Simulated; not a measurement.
The calculation used DFT PBE, scalar-relativistic, plane waves, PAW. Settings: cutoff 420 eV, Γ-centred meshes spaced at most about 0.3 Å⁻¹, and about 0.25 Å⁻¹ or finer for metals (2π included), Gaussian smearing. No spin polarisation.

Each guess is relaxed in cell and atoms at zero pressure, on a coarse mesh first where it starts far from rest and then on a converged one. The steps can't lower the symmetry of the start, but it can rise. Energies are static (0 K, no zero-point motion).

Two unrelaxed guesses for BeZn2Te3:

A.

Space group P6_3mc (No. 186). a = 4.040 Å, b = 4.040 Å, c = 19.842 Å, α = 90.00°, β = 90.00°, γ = 120.00°
| atom | site | symmetry | x | y | z |
| --- | --- | --- | --- | --- | --- |
| Be | 2b | 3m. | 0.3333 | 0.6667 | 0.0000 |
| Zn | 2b | 3m. | 0.3333 | 0.6667 | 0.3333 |
| Zn | 2b | 3m. | 0.3333 | 0.6667 | 0.6667 |
| Te | 2b | 3m. | 0.3333 | 0.6667 | 0.1283 |
| Te | 2b | 3m. | 0.3333 | 0.6667 | 0.4617 |
| Te | 2b | 3m. | 0.3333 | 0.6667 | 0.7950 |

B.

Space group I4/mmm (No. 139). a = 4.044 Å, b = 4.044 Å, c = 17.156 Å, α = 90.00°, β = 90.00°, γ = 90.00°
```csv
atom,site,symmetry,x,y,z
Be,2b,4/mmm,0.5000,0.5000,0.0000
Zn,4e,4mm,0.5000,0.5000,0.3333
Te,2a,4/mmm,0.0000,0.0000,0.0000
Te,4e,4mm,0.5000,0.5000,0.1667
```

Question: Where do they end, and which end is lower?

Answer: A ends lower, by 0.35 eV/atom. A: P6_3mc at 23.4 Å³/atom → P6_3mc at 27.2 Å³/atom; B: I4/mmm at 23.4 Å³/atom → I4/mmm at 22.5 Å³/atom. Counting Te atoms around Be and Zn (those within 1.25 times the shortest such distance or 1.15 times the sum of covalent radii), the end of A has Be 4, Zn 4 and the end of B has Be 6, Zn 6. End of A. Conventional cell: a = 4.236 Å, c = 21.005 Å. Around Be lie 4 Te at 2.46–2.56 Å; Zn on its first site is surrounded by 4 Te at 2.64–2.67 Å; Te on its first site is surrounded by 1 Be at 2.46 Å and 3 Zn at 2.64 Å; 3 more sites not described. End of B. Conventional cell: a = 4.007 Å, c = 16.852 Å. Around Be lie 2 Te at 2.65 Å and 4 Te at 2.83 Å; Zn has 6 Te at 2.82–2.95 Å; Te on a site of symmetry 4/mmm has 2 Zn at 2.82 Å and 4 Be at 2.83 Å; 1 more site not described.

Cells without such a test can be saddle points. Shaken at random and relaxed again, the end of A came back. Neither end is the lowest form computed: that has Be and Zn ordered on zinc blende sites, space group P3m1 (No. 156) and lies 6 meV/atom below the better end. Spin–orbit coupling, which can matter for Te, is left out. Some types were kept out of the candidates beforehand, so the set may lack a known form.
